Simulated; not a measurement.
**GdSi2Ag2: what a change of basis.xc_grid does**

All numbers are calculated (r2SCAN, collinear spin, no spin-orbit coupling; PAW set soft_2, 500 eV, k-mesh 4×4×2 shifted by half a step), not measured. These are the settings of the reference run.

Cell:

```
cell
1.0
     4.1642    4.1642    0.0000
     4.1642   -4.1642    0.0000
     0.0000    0.0000  -10.7145
Gd Ag Si
4 8 8
Direct
  0.0000 0.5000 0.5000
  0.0000 0.0000 0.0000
  0.5000 0.0000 0.5000
  0.5000 0.5000 0.0000
  0.2500 0.2500 0.2500
  0.2500 0.7500 0.7500
  0.7500 0.7500 0.2500
  0.7500 0.2500 0.7500
  0.2500 0.7500 0.2500
  0.2500 0.2500 0.7500
  0.7500 0.2500 0.2500
  0.7500 0.7500 0.7500
  0.5000 0.5000 0.6070
  0.5000 0.0000 0.1070
  0.0000 0.0000 0.6070
  0.0000 0.5000 0.1070
  0.5000 0.5000 0.3930
  0.5000 0.0000 0.8930
  0.0000 0.0000 0.3930
  0.0000 0.5000 0.8930
```

The reference run of this cell is solved again as a single point with these keys changed:

| key | reference run | changed run |
| --- | --- | --- |
| basis.xc_grid | 3 | 4 |

Q: How far do the results move?

A: 

| quantity | reference run | changed run |
| --- | --- | --- |
| energy, changed less reference (meV an atom) | 0 | 0.0 |
| pressure (GPa) | 0.1 | 0.1 |
| largest force (eV/Å) | 0.01 | 0.01 |
| gap on the mesh (eV) | 0.00 | 0.00 |
| moment of the cell (μB) | 28.16 | 28.16 |

The results hardly move, so this setting matters little here. It took 23 iterations.

Caveats: the reference run: Gd without a U keeps its half-filled shell, but its 4f levels lie too near the Fermi level; the reference run: open f or d shells may hold a state above the lowest; a single point, atoms not relaxed again.

Timing: 4 timed runs behind this (inputs of 5 to 20 atoms) took 9.7 to 32 s of wall time each, on 8 threads of Intel Xeon 6975P-C (Granite Rapids). Of these: r2SCAN single point (20 atoms), 9.7 s; r2SCAN cell relaxation (2 runs, 5 atoms), 17 to 32 s each. Launch command: `dft run input.yaml --threads 8 --pin off --max-ram 14336MiB --backend cpu --events-out ev --progress --plain --runs-dir out`. Each time covers all that its run computed. The hosts were shared, so the times are rough. The program was a development build.
